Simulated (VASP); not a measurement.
# SrO in VASP: work function with PBE

Aim: the work function of SrO with PBE.

Program: VASP 6.6.1. These are calculated values, not measurements. Logs are shortened: lines on timing, memory, paths and dates and some standing lists are left out, and cuts for length are marked.

**1. The slab as given**

The cell holds a slab with vacuum, 8 atoms: a = 3.627 Å, b = 3.627 Å, c = 21.695 Å, α = 90.00°, β = 90.00°, γ = 90.00°.

The cell was built by a generator and needn't be a form met in nature.

**2. Work function, PBE**

Contents of INCAR:

```
PREC = Accurate
ENCUT = 520
EDIFF = 1E-6
ISMEAR = 0
SIGMA = 0.03
LREAL = F
LASPH = T
NELM = 80
ALGO = Fast
ISIF = 2
LWAVE = F
LCHARG = T
LDIPOL = T
IDIPOL = 3
DIPOL = 0.5 0.5 0.500
GGA = PE
LVHAR = T
LVACPOTAV = T
KPAR = 2
```

Contents of KPOINTS:

```
Automatic mesh
0
Gamma
  7 7 1
```

Contents of POSCAR:

```
SrO                                     
1.0
    3.6274578000      0.0000000000      0.0000000000
    0.0000000000      3.6274578000      0.0000000000
    0.0000000000      0.0000000000     21.6950000000
  Sr              O             
     4     4
Direct
     0.0000000000000000    0.0000000000000000    0.3198541155006128
     0.5000000000000000    0.5000000000000000    0.4393065586936005
     0.0000000000000000    0.0000000000000000    0.5606934413063994
     0.5000000000000000    0.5000000000000000    0.6801458844993870
     0.5000000000000000    0.5000000000000000    0.3228673741055160
     0.0000000000000000    0.0000000000000000    0.4376991348449892
     0.5000000000000000    0.5000000000000000    0.5623008651550105
     0.0000000000000000    0.0000000000000000    0.6771326258944842
```

Potentials or basis: VASP PAW PBE potentials, release 64 (Sr_sv, O).

The run is started by

```console
> cat potpaw_PBE.64/Sr_sv/POTCAR potpaw_PBE.64/O/POTCAR > POTCAR
> mpirun -np 2 vasp_std > vasp.out
```

OUTCAR:

```text
PREC = Accurate
   ENCUT = 520
   EDIFF = 1E-6
   ISMEAR = 0
   LREAL = F
   LASPH = T
   NELM = 80
   ISIF = 2
   GGA = PE

 ion  position               nearest neighbor table
   1  0.000  0.000  0.320-   6 2.56   5 2.57   5 2.57   5 2.57   5 2.57   2 3.65   2 3.65   2 3.65
                             2 3.65
   2  0.500  0.500  0.439-   5 2.53   6 2.57   6 2.57   6 2.57   6 2.57   7 2.67   1 3.65   1 3.65
                             1 3.65   1 3.65   3 3.68   3 3.68   3 3.68   3 3.68
   3  0.000  0.000  0.561-   8 2.53   7 2.57   7 2.57   7 2.57   7 2.57   6 2.67   4 3.65   4 3.65
                             4 3.65   4 3.65   2 3.68   2 3.68   2 3.68   2 3.68
   4  0.500  0.500  0.680-   7 2.56   8 2.57   8 2.57   8 2.57   8 2.57   3 3.65   3 3.65   3 3.65
                             3 3.65
   5  0.500  0.500  0.323-   2 2.53   1 2.57   1 2.57   1 2.57   1 2.57
   6  0.000  0.000  0.438-   1 2.56   2 2.57   2 2.57   2 2.57   2 2.57   3 2.67
   7  0.500  0.500  0.562-   4 2.56   3 2.57   3 2.57   3 2.57   3 2.57   2 2.67
   8  0.000  0.000  0.677-   3 2.53   4 2.57   4 2.57   4 2.57   4 2.57

  LATTYP: Found a simple tetragonal cell.
 ALAT       =     3.6274578000
 C/A-ratio  =     5.9807725399

  Lattice vectors:

 A1 = (   3.6274578000,   0.0000000000,   0.0000000000)
 A2 = (   0.0000000000,   3.6274578000,   0.0000000000)
 A3 = (   0.0000000000,   0.0000000000,  21.6950000000)

Analysis of symmetry for initial positions (statically):
=====================================================================
 Subroutine PRICEL returns:
 Original cell was already a primitive cell.

 Routine SETGRP: Setting up the symmetry group for a
 simple tetragonal supercell.

 Subroutine GETGRP returns: Found 16 space group operations
 (whereof  8 operations were pure point group operations)
 out of a pool of 16 trial point group operations.

The static configuration has the point symmetry C_4v.
 The point group associated with its full space group is D_4h.

Analysis of symmetry for dynamics (positions and initial velocities):
=====================================================================
 Subroutine PRICEL returns:
 Original cell was already a primitive cell.

 Routine SETGRP: Setting up the symmetry group for a
 simple tetragonal supercell.

 Subroutine GETGRP returns: Found 16 space group operations
 (whereof  8 operations were pure point group operations)
 out of a pool of 16 trial point group operations.

The dynamic configuration has the point symmetry C_4v.
 The point group associated with its full space group is D_4h.

 Subroutine INISYM returns: Found 16 space group operations
 (whereof  8 operations are pure point group operations),
 and found     1 'primitive' translations

----------------------------------------------------------------------------------------

                                     Primitive cell

  volume of cell :     285.4726

  direct lattice vectors                    reciprocal lattice vectors
     3.627457800  0.000000000  0.000000000     0.275675157  0.000000000  0.000000000
     0.000000000  3.627457800  0.000000000     0.000000000  0.275675157  0.000000000
     0.000000000  0.000000000 21.695000000     0.000000000  0.000000000  0.046093570

  length of vectors
     3.627457800  3.627457800 21.695000000     0.275675157  0.275675157  0.046093570

  position of ions in fractional coordinates (direct lattice)
     0.000000000  0.000000000  0.319854116
     0.500000000  0.500000000  0.439306559
     0.000000000  0.000000000  0.560693441
     0.500000000  0.500000000  0.680145884
     0.500000000  0.500000000  0.322867374
     0.000000000  0.000000000  0.437699135
     0.500000000  0.500000000  0.562300865
     0.000000000  0.000000000  0.677132626

  ion indices of the primitive-cell ions
   primitive index   ion index
                 1           1
                 2           2
                 3           3
                 4           4
                 5           5
                 6           6
                 7           7
                 8           8

----------------------------------------------------------------------------------------

 KPOINTS: Automatic mesh

Automatic generation of k-mesh.
 Grid dimensions read from file:
 generate k-points for:    7    7    1

 Generating k-lattice:

  Cartesian coordinates                     Fractional coordinates (reciprocal lattice)
     0.039382165  0.000000000  0.000000000     0.142857143  0.000000000  0.000000000
     0.000000000  0.039382165  0.000000000     0.000000000  0.142857143  0.000000000
     0.000000000  0.000000000  0.046093570     0.000000000  0.000000000  1.000000000

  Length of vectors
     0.039382165  0.039382165  0.046093570

  Shift w.r.t. Gamma in fractional coordinates (k-lattice)
     0.000000000  0.000000000  0.000000000

 Subroutine IBZKPT returns following result:
 ===========================================

 Found     10 irreducible k-points:

 Following reciprocal coordinates:
            Coordinates               Weight
  0.000000  0.000000  0.000000      1.000000
  0.142857  0.000000  0.000000      4.000000
  0.285714  0.000000  0.000000      4.000000
  0.428571  0.000000  0.000000      4.000000
  0.142857  0.142857  0.000000      4.000000
  0.285714  0.142857  0.000000      8.000000
  0.428571  0.142857  0.000000      8.000000
  0.285714  0.285714  0.000000      4.000000
  0.428571  0.285714  0.000000      8.000000
  0.428571  0.428571  0.000000      4.000000
   k-points           NKPTS =     10   k-points in BZ     NKDIM =     10   number of bands    NBANDS=     38
   number of dos      NEDOS =    301   number of ions     NIONS =      8
   total plane-waves  NPLWV = 127008
   dimension x,y,z NGX =    28 NGY =   28 NGZ =  162
   dimension x,y,z NGXF=    56 NGYF=   56 NGZF=  324
   ions per type =               4   4
   NGX,Y,Z   is equivalent  to a cutoff of  12.83, 12.83, 12.41 a.u.
   NGXF,Y,Z  is equivalent  to a cutoff of  25.66, 25.66, 24.83 a.u.
 SYSTEM =  unknown system
   PREC   = accura    normal or accurate (medium, high low for compatibility)
   ISTART =      0    job   : 0-new  1-cont  2-samecut
   ICHARG =      2    charge: 1-file 2-atom 10-const
   ISPIN  =      1    spin polarized calculation?
   LNONCOLLINEAR =      F non collinear calculations
   LSORBIT =      F    spin-orbit coupling
   LASPH  =      T    aspherical Exc in radial PAW
   ENCUT  =  520.0 eV  38.22 Ry    6.18 a.u.   6.74  6.74 40.34*2*pi/ulx,y,z
   NELM   =     80;   NELMIN=  2; NELMDL= -5     # of ELM steps
   EDIFF  = 0.1E-05   stopping-criterion for ELM
   LREAL  =      F    real-space projection
   EDIFFG = 0.1E-04   stopping-criterion for IOM
   NSW    =      0    number of steps for IOM
   IBRION =     -1    ionic relax: 0-MD 1-quasi-New 2-CG
   NFREE  =      0    steps in history (QN), initial steepest desc. (CG)
   ISIF   =      2    stress and relaxation
   ISYM   =      2    0-nonsym 1-usesym 2-fastsym
   POTIM  = 0.5000    time-step for ionic-motion
   TEBEG  =    0.0;   TEEND  =   0.0 temperature during run
   PSTRESS=    0.0 pullay stress
   NELECT =      64.0000    total number of electrons
   NUPDOWN=      -1.0000    fix difference up-down
   EMIN   =  10.00;   EMAX   =-10.00  energy-range for DOS
   EFERMI =   0.00;   METHOD = LEGACY
   ISMEAR =     0;   SIGMA  =   0.03  broadening in eV -4-tet -1-fermi 0-gaus
   EFERMI_NEDOS =   21; number of points for ismear=-14 and -15
   IALGO  =     68    algorithm
   IMIX   =      4    mixing-type and parameters
     AMIX     =   0.40;   BMIX     =  1.00
     AMIX_MAG =   1.60;   BMIX_MAG =  1.00
  volume/ion in A,a.u.               =      35.68       240.81
  Fermi-wavevector in a.u.,A,eV,Ry     =   0.994520  1.879370 13.457105  0.989069
  Thomas-Fermi vector in A             =   2.126476
   LORBIT       =      0    0 simple, 1 ext, 2 COOP (PROOUT), +10 PAW based schemes
   GGA     = PE    functional components
   LHFCALC =     F    Hartree Fock is set to
   AEXX    =    0.0000 exact exchange contribution
   IVDW    =     0    specifies the selected vdW correction
   LEPSILON=     F    determine dielectric tensor
   LRPA    =     F    only Hartree local field effects (RPA)
 non-spin polarized calculation
 RMM-DIIS sequential band-by-band and
 Gauss-broadening in eV      SIGMA  =   0.03
  energy-cutoff  :      520.00
  volume of cell :      285.47
 maximum number of plane-waves:      7753
 NGX is ok and might be reduce to    28
   NGX = 13   NGY = 13   NGZ = 81

 number of electron      64.0000019 magnetization

 dipolmoment           0.000000      0.000000      0.000000 electrons x Angstroem

 Free energy of the ion-electron system (eV)
  ---------------------------------------------------
  ext. energy  EPLUGINS =         0.00000000
  ---------------------------------------------------
  free energy    TOTEN  =       -47.40575934 eV

  energy without entropy =      -47.40575934  energy(sigma->0) =      -47.40575934

 E-fermi :  -0.7187     XC(G=0):  -5.4295

 val. band max:       -0.9446296653   @ k =   0.0000   0.0000   0.0000
 cond. band min:       1.3834283978   @ k =   0.0000   0.0000   0.0000
 fundamental gap:      2.3280580631
 Fermi energy:        -0.7186990532

 k-point     1 :       0.0000    0.0000    0.0000
  band No.  band energies     occupation
      1     -33.8433      2.00000
      2     -33.8425      2.00000
      3     -33.4393      2.00000
      4     -33.3621      2.00000
      5     -16.9010      2.00000
      6     -16.7255      2.00000
[... 30 lines left out ...]
     37       3.7593      0.00000
     38       4.6059      0.00000

 k-point     2 :       0.1429    0.0000    0.0000
  band No.  band energies     occupation
      1     -33.8338      2.00000
      2     -33.8332      2.00000
      3     -33.4271      2.00000
      4     -33.3574      2.00000
      5     -17.0529      2.00000
      6     -16.9297      2.00000
[... 320 lines left out ...]
 k-point    10 :       0.4286    0.4286    0.0000
  band No.  band energies     occupation
      1     -33.7559      2.00000
      2     -33.7559      2.00000
      3     -33.3190      2.00000
      4     -33.3151      2.00000
      5     -16.8883      2.00000
      6     -16.8812      2.00000
[... 30 lines left out ...]
     37       4.8701      0.00000
     38       5.1022      0.00000

------------------------ aborting loop because EDIFF is reached ----------------------------------------

  FORCE on cell =-STRESS in cart. coord.  units (eV):
  Direction    XX          YY          ZZ          XY          YZ          ZX
  --------------------------------------------------------------------------------------
  -------------------------------------------------------------------------------------
  Total       -0.0260202     -0.0260202     -0.1186987      0.0000000     -0.0000000      0.0000000
  in kB       -0.1460347     -0.1460347     -0.6661811      0.0000000     -0.0000000      0.0000000
  external PRESSURE =      -0.3194169 kB  Pullay stress =       0.0000000 kB

 VOLUME and BASIS-vectors are now :
 -----------------------------------------------------------------------------
  energy-cutoff  :      520.00
  volume of cell :      285.47
      direct lattice vectors                 reciprocal lattice vectors
     3.627457800  0.000000000  0.000000000     0.275675157  0.000000000  0.000000000
     0.000000000  3.627457800  0.000000000     0.000000000  0.275675157  0.000000000
     0.000000000  0.000000000 21.695000000     0.000000000  0.000000000  0.046093570

 POSITION                                       TOTAL-FORCE (eV/Angst)
 -----------------------------------------------------------------------------------
      0.00000      0.00000      6.93924        -0.000000      0.000000      0.004664
      1.81373      1.81373      9.53076        -0.000000     -0.000000      0.000220
      0.00000      0.00000     12.16424        -0.000000      0.000000     -0.000220
      1.81373      1.81373     14.75576        -0.000000     -0.000000     -0.004664
      1.81373      1.81373      7.00461        -0.000000     -0.000000     -0.000189
      0.00000      0.00000      9.49588        -0.000000      0.000000      0.003366
      1.81373      1.81373     12.19912         0.000000     -0.000000     -0.003366
      0.00000      0.00000     14.69039        -0.000000      0.000000      0.000189
 -----------------------------------------------------------------------------------
    total drift:                                0.000000      0.000000      0.000000

  FREE ENERGIE OF THE ION-ELECTRON SYSTEM (eV)
  ---------------------------------------------------
  free  energy   TOTEN  =       -47.4057593352 eV

  energy  without entropy=      -47.4057593352  energy(sigma->0) =      -47.40575934

 vacuum level on the upper side and lower side of the slab         2.535         2.535
```

Wall time 4.8 min (2 MPI ranks of Intel Xeon Platinum 8175M at 2.50GHz (Skylake/Cascade Lake), shared host); peak memory 0.39 GiB.

What came out:

- Free energy: -47.4058 eV
- Largest force: 0.005 eV/Å
- Band gap on the k mesh: 2.33 eV, direct
- Ionisation potential of the upper face: 3.48 eV

Forces on the atoms (eV/Å):
```
Sr   0.000  0.000  0.005
Sr   0.000  0.000  0.000
Sr   0.000  0.000  0.000
Sr   0.000  0.000 -0.005
O    0.000  0.000  0.000
O    0.000  0.000  0.003
O    0.000  0.000 -0.003
O    0.000  0.000  0.000
```
